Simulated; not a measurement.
## Step by step: EuN, relaxation of cell and atoms

These are results of DFT, PBE, PAW with the program's default frozen-core files, scalar-relativistic, not measurements.

Command: `dft run input.yaml --threads 1 --pin off --max-ram 3072MiB --backend cpu --events-out ev --progress --plain --runs-dir out` The run took about 100 s on 1 thread of a shared machine.

```yaml
crystal:
  lattice:
    - [0.0, 2.7419810767, 2.7419810767]
    - [2.7419810767, 0.0, 2.7419810767]
    - [2.7419810767, 2.7419810767, 0.0]
  atoms:
    - { symbol: Eu, position: [0.0, 0.0, 0.0], spin: 7.0 }
    - { symbol: "N", position: [0.25, 0.25, 0.25] }
magnetization:
  spin_polarized: true
kpoints:
  mp_grid: { grid: [12, 12, 12] }
scf:
  occupations: { method: fermi_dirac, width: 0.08 }
hamiltonian:
  xc: pbe
  pseudopotentials: { kind: paw }
output:
  forces: true
  stress: true
relax:
  f_tol: 0.005
  max_steps: 80
  cell: {}
```

Semilocal functionals without a Hubbard term describe localised f shells poorly; where the shell is localised, the real material differs.

No spin–orbit coupling, which matters for the heavy atoms here.

The run is spin-polarised from parallel moments and ends with 6.00 μB in the cell; other orders may lie lower.

The cell is built from the zincblende type as a first guess.

The cutoff is 420 eV; energies and pressures of the walk include the program's estimate of the Pulay term.

Each frame lists the cell vectors (Å), then Cartesian positions (Å); symmetry keeps all forces zero. Free energies count from the first step, -9151.9973 eV.

The walk took 7 evaluations in all; steps that aren't listed are left out.

Step 1: E = 0.0 meV, P = -3.92 GPa

```
cell 0.0000 2.7420 2.7420 2.7420 0.0000 2.7420 2.7420 2.7420 0.0000
Eu    0.0000    0.0000    0.0000
N     1.3710    1.3710    1.3710
```

Step 2:

```
cell 0.0000 2.6755 2.6755 2.6755 0.0000 2.6755 2.6755 2.6755 0.0000
Eu    0.0000    0.0000    0.0000
N     1.3378    1.3378    1.3378
```

Q: Give the energy, pressure of step 2.

A: E = -26.1 meV, P = 1.94 GPa
```
Eu    0.0000    0.0000    0.0000
N     1.3378    1.3378    1.3378
```

Q: How does the relaxation end?

A: It converges, with a = 5.389 Å, b = 5.389 Å, c = 5.389 Å, α = 90.00°, β = 90.00°, γ = 90.00° (conventional cell, space group F-43m). The last solve (on a basis chosen afresh for the final cell, so its energy is not quite comparable) gives E = -27.2 meV, P = 0.00 GPa:
```
cell 0.0000 2.6943 2.6943 2.6943 0.0000 2.6943 2.6943 2.6943 0.0000
Eu    0.0000    0.0000    0.0000
N     1.3471    1.3471    1.3471
```
